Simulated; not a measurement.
# Calculated with an electronic-structure code: AlFe$_{3}$, relaxation

Launch command:

```bash
dft run input.yaml --threads 2 --pin off --max-ram 4096MiB --backend cpu --events-out ev --progress --plain --runs-dir out
```

The input file (plane waves):

```yaml
crystal:
  lattice:
    - [3.633556, 0.109702, -0.05184]
    - [0.109702, 3.575306, 0.034134]
    - [-0.05184, 0.034134, 3.601924]
  atoms:
    - { symbol: Fe, position: [0.98929, 0.459015, 0.507992], spin: 4.0 }
    - { symbol: Fe, position: [0.478722, 0.000845, 0.49051], spin: -4.0 }
    - { symbol: Fe, position: [0.498977, 0.494099, 0.994063], spin: -4.0 }
    - { symbol: Al, position: [0.01083, 0.01826, 0.992506] }
kpoints:
  mp_grid: { grid: [5, 5, 5], shift: [0.5, 0.5, 0.5] }
magnetization:
  spin_polarized: true
scf:
  occupations: { method: fermi_dirac }
  lower_state_search: "off"
hamiltonian:
  pseudopotentials: { kind: paw }
  xc: lda
basis:
  ecutwfc: 420
  fft_grid_basis: typed
relax:
  max_steps: 60
  cell: { p_target: 0.0 }
  f_tol: 0.03
output:
  forces: true
  stress: true
  eigenvalues: true
  bader: true
  populations: true
  elf: true
  write_potential: true
  volumetric_format: npy
  dos:
    e_range: [-12, 8]
    de: 0.05
    projected: { site_lists: { Al: [Al], Fe: [Fe] } }
checkpoint:
  read: saved_state
```

Origin of the cell: a cell with some sites substituted, so it need not be a known compound.

The smearing width isn't typed, so it takes its default of 0.1 eV.

The saved state is a converged single point of the same cell, with its larger moments on Fe1 down, Fe2 down, Fe3 down.

Output (shortened):

```
Pseudopotentials: kind: paw
Pseudopotential: Fe, paw, valence charge 16, recommended cutoff 420 eV (normal), Fe.paw
Pseudopotential: Al, paw, valence charge 3, recommended cutoff 420 eV (normal), Al.paw
Functional definition: SPW92
  exchange = slater_x
  correlation = pw_c
Crystal: 4 atoms, lattice volume = 46.735 Å³
Basis set: ecut = 420 eV, 901 PW (Γ)
Bands: 38, of which v1, the nominal top of the filled ones, is band 26 counted from 1 (25 counted from 0)
Symmetry: 1 space group operations
Space group: P1 (ITA 1), of the structure as read, at distance tolerance 3.6e-5 Å
Magnetic group: BNS 1.1 (UNI 1), of the structure as read, at distance tolerance 3.6e-5 Å
k-points: 63 of 125 (time reversal used)
[… 7 lines left out …]
Starting moments: Σ|m| = 12 μB on 3 of 4 sites; this step starts from the density that it was given
Functional: x = slater, c = lda
SCF iter   1: F=—  HF=-13772.979508 eV  Δρ=1.71e-2  dr2=2.51e-3  dr2_m=1.09e-1  M=-6.257 μB ∫|m|=6.498 μB
SCF iter   2: F=—  HF=-13773.026337 eV  Δρ=1.20e-2  dr2=5.04e-3  dr2_m=5.34e-2  M=-6.254 μB ∫|m|=6.496 μB
SCF iter   3: F=—  HF=-13773.104763 eV  Δρ=2.72e-2  dr2=7.67e-1  dr2_m=2.64e-2  M=-6.237 μB ∫|m|=6.478 μB  recentre
SCF iter   4: F=—  HF=-13773.070550 eV  Δρ=1.27e-3  dr2=5.30e-5  dr2_m=5.82e-4  M=-6.253 μB ∫|m|=6.494 μB  defer=7
SCF iter   5: F=—  HF=-13773.071042 eV  Δρ=2.28e-4  dr2=4.35e-5  dr2_m=2.47e-6  M=-6.253 μB ∫|m|=6.494 μB  defer=7
SCF iter   6: F=—  HF=-13773.071041 eV  Δρ=1.09e-4  dr2=1.57e-5  dr2_m=4.98e-7  M=-6.253 μB ∫|m|=6.494 μB  defer=7
SCF iter   7: F=—  HF=-13773.071040 eV  Δρ=5.50e-5  dr2=3.53e-6  dr2_m=2.95e-7  M=-6.253 μB ∫|m|=6.494 μB  defer=7
SCF iter   8: F=—  HF=-13773.071040 eV  Δρ=3.70e-5  dr2=1.54e-6  dr2_m=9.74e-8  M=-6.253 μB ∫|m|=6.494 μB  defer=7
SCF iter   9: F=—  HF=-13773.071040 eV  Δρ=1.35e-5  dr2=1.48e-7  dr2_m=1.74e-8  M=-6.253 μB ∫|m|=6.495 μB  defer=7
SCF iter  10: F=—  HF=-13773.071040 eV  Δρ=1.55e-5  dr2=2.20e-7  dr2_m=1.15e-8  M=-6.253 μB ∫|m|=6.495 μB
SCF iter  11: F=-13773.071040 eV  HF=-13773.071040 eV  Δρ=5.41e-6  dr2=2.51e-8  dr2_m=1.75e-9  M=-6.253 μB ∫|m|=6.495 μB
relax step   1: F+E_penalty+E_count = -13773.071040 eV  Δ(F+E_penalty+E_count) = +0.000e0 eV  max|allowed force component| = 1.757e0 eV/Å  Δτ_max = 0.0000 Å  P = -5.993 GPa  Ω = 46.735 Å³  (1 […]
relax step   2: F+E_penalty+E_count = -13773.361329 eV  Δ(F+E_penalty+E_count) = -2.903e-1 eV  max|allowed force component| = 1.039e0 eV/Å  Δτ_max = 0.0587 Å  P = -1.281 GPa  Ω = 44.870 Å³  e […]
relax step   3: F+E_penalty+E_count = -13773.456259 eV  Δ(F+E_penalty+E_count) = -9.493e-2 eV  max|allowed force component| = 1.769e-1 eV/Å  Δτ_max = 0.0752 Å  P = +1.216 GPa  Ω = 44.071 Å³ […]
relax step   4: F+E_penalty+E_count = -13773.461066 eV  Δ(F+E_penalty+E_count) = -4.807e-3 eV  max|allowed force component| = 2.526e-3 eV/Å  Δτ_max = 0.0158 Å  P = +0.106 GPa  Ω = 44.358 Å³ […]
relax step   5: F+E_penalty+E_count = -13773.461048 eV  Δ(F+E_penalty+E_count) = +1.791e-5 eV  max|allowed force component| = 1.264e-4 eV/Å  Δτ_max = 0.0003 Å  P = +0.000 GPa  Ω = 44.386 Å³ […]
relax step   6: F+E_penalty+E_count = -13773.459905 eV  Δ(F+E_penalty+E_count) = +1.143e-3 eV  max|allowed force component| = 1.238e-4 eV/Å  Δτ_max = 0.0000 Å  P = -0.046 GPa  Ω = 44.386 Å³  stress off target by 1.04e-1 GPa […]
relax step   7: F+E_penalty+E_count = -13773.459925 eV  Δ(F+E_penalty+E_count) = -2.030e-5 eV  max|allowed force component| = 6.516e-4 eV/Å  Δτ_max = 0.0001 Å  P = -0.001 GPa  Ω = 44.374 Å³ […]
relax step   8: F+E_penalty+E_count = -13773.459916 eV  Δ(F+E_penalty+E_count) = +9.740e-6 eV  max|allowed force component| = 6.435e-4 eV/Å  Δτ_max = 0.0000 Å  P = -0.002 GPa  Ω = 44.374 Å³  stress off target by 1.03e-2 GPa […]
the starting moments were not kept: 1 of 3 ended reversed and 2 kept their direction, counting a site from 0.1 of the cell's largest site moment. The largest reversed, site 0 (counted from 0, […]
SCF 8 converged in 8 iterations: F = -13773.459916 eV  dr2 = 1.54e-12
basis re-selected at this cell: Δ(F+E_penalty+E_count) = +9.740e-6 eV, ΔP = -0.001 GPa vs the last step (what re-selecting the basis moved, of the pressure what is left beyond the Pulay corre […]
SCF converged after 8 iterations
Magnetization: -5.9606 μB (22.5197 up, 28.4803 down)
Absolute magnetization: 6.1566 μB (∫|ρ↑−ρ↓|, with the PAW one-centre terms)
Spin contamination: 0.0667 ħ² per cell (⟨S²⟩ above its minimum at these occupations)
Per-site moments (μB) at R_I (Å): [(-1.959600, 1.028256), (-2.021838, 1.028237), (-1.960177, 1.028237), (0.054500, 1.028256)]
Free energy (F): -13773.459916 eV
Harris-Foulkes:  -13773.459916 eV  (|F-HF|=3.64e-12)
Internal energy: -13773.320316 eV  (E = F + TS)
E sigma→0 (E₀):  -13773.390116 eV
Entropy (-TS):   -0.139600 eV (-34.900 meV/atom)
Fermi energy:    17.093384 eV
--- Per-component energies (eV) ---
  E_band       = -666.613270
  E_kinetic    = 1088.697317
  E_local      = -7238.651955  (includes V_loc(G=0)·N_el)
  E_nonlocal   = 676.481769
  E_hartree    = 3098.294491
  E_xc         = -395.259959
  E_vxc        = -489.900193  (∫ρ·V_xc dr)
  E_paw        = -4360.263482  (= ΣΔE_a)
  E_vpaw       = -899.831386  (= ΣTr[D̂ρ^β])
  E_aug_tail   = 0.002242  (compensation charges beyond the density's cutoff)
  E_ewald      = -6643.881063
  E_core_change = 1.260324  (= ΣΔE_core)
  E_smearing   = -0.139600  (= −TS)
  Σ components = -13773.459916   (vs F -13773.459916, Δ=0.00e0)
--- Forces (eV/Å), atoms counted from 1 ---
  atom   1  Fe    -0.000644     0.000276    -0.000048
  atom   2  Fe     0.000220    -0.000638     0.000050
  atom   3  Fe     0.000278     0.000249    -0.000110
  atom   4  Al     0.000145     0.000102     0.000107
  max |Σ_I F_I| component: 1.11e-5 eV/Å
--- Stress (GPa, compression-positive) ---
       -0.001104       0.000675       0.000558
        0.000675      -0.010200       0.000449
        0.000558       0.000449       0.006406
  P = ⅓ Tr σ = -0.0016 GPa (-0.016 kbar)
--- Relaxed structure (6 steps of the walk, 6 accepted, 2 SCFs on fresh bases) ---
  F+E_penalty+E_count = -13773.459916 eV   max|allowed force component| = 6.435e-4 eV/Å   (the final SCF, on the basis selected at the relaxed cell)
  cell:  # Å, volume = 44.3744 Å³
    - [3.571799, -0.001443, -2.346e-6]
    - [0.001387, 3.479034, 0.000436]
    - [-1.378e-5, -0.000459, 3.570976]
  atoms:
    - { symbol: Fe, position: [0.994477, 0.493049, 0.496268] }
    - { symbol: Fe, position: [0.494451, -0.006925, 0.496266] }
    - { symbol: Fe, position: [0.494448, 0.493050, 0.996272] }
    - { symbol: Al, position: [-0.005556, -0.006955, 0.996264] }
--- Löwdin populations: 4 sites ---
  site symbol       q [e]    m [muB]
     0     Fe     15.6573    -2.0181
     1     Fe     15.6489    -2.0776
     2     Fe     15.6572    -2.0186
     3     Al      3.5434     0.1448
  spilling = 0.009670 (of n_electrons = 51.000000)
--- Bader charges: 4 sites ---
  site symbol  charge [e]  shift [e]    m [muB]
     0     Fe     -0.5754     0.0004    -1.9848
     1     Fe     -0.4894     0.0009    -2.0499
     2     Fe     -0.5747     0.0004    -1.9854
     3     Al      1.6396     0.0017     0.0595
  estimated error of the sums over rays = 5.4e-4 e
```

Before:

Space group P1 (No. 1); the run's cell has a = 3.636 Å, b = 3.577 Å, c = 3.602 Å, α = 88.94°, β = 91.62°, γ = 86.52°. Shortest distances: Al–Fe 2.33 Å, Fe–Fe 2.35 Å, Al–Al 3.58 Å.

After:

Space group P4/mmm (No. 123); the run's cell has a = 3.572 Å, b = 3.479 Å, c = 3.571 Å, α = 90.00°, β = 90.00°, γ = 90.00°. Shortest distances: Fe–Fe 2.49 Å, Al–Fe 2.49 Å, Al–Al 3.48 Å.

* Free energy lowered by: 97.2 meV/atom
* Volume change: -5.05 %
* Final pressure: 0.00 GPa
* Relaxation steps listed: 8
* Formation energy (elements under the same functional, gases as molecules, uncorrected): -0.172 eV/atom
* Site moments at the end (small spheres, which read low): Fe1 -2.0, Fe2 -2.0, Fe3 -2.0 μB
* Total moment: 5.96 μB

Caveats: a starting moment was lost; the k mesh is coarse if the cell is a metal; the magnetic state was chosen at the start cell and may not be the lowest after relaxing.

It ran for 2.8 min on 2 threads of Arm Neoverse V1 (shared host), peak memory 0.51 GiB, from a saved density.
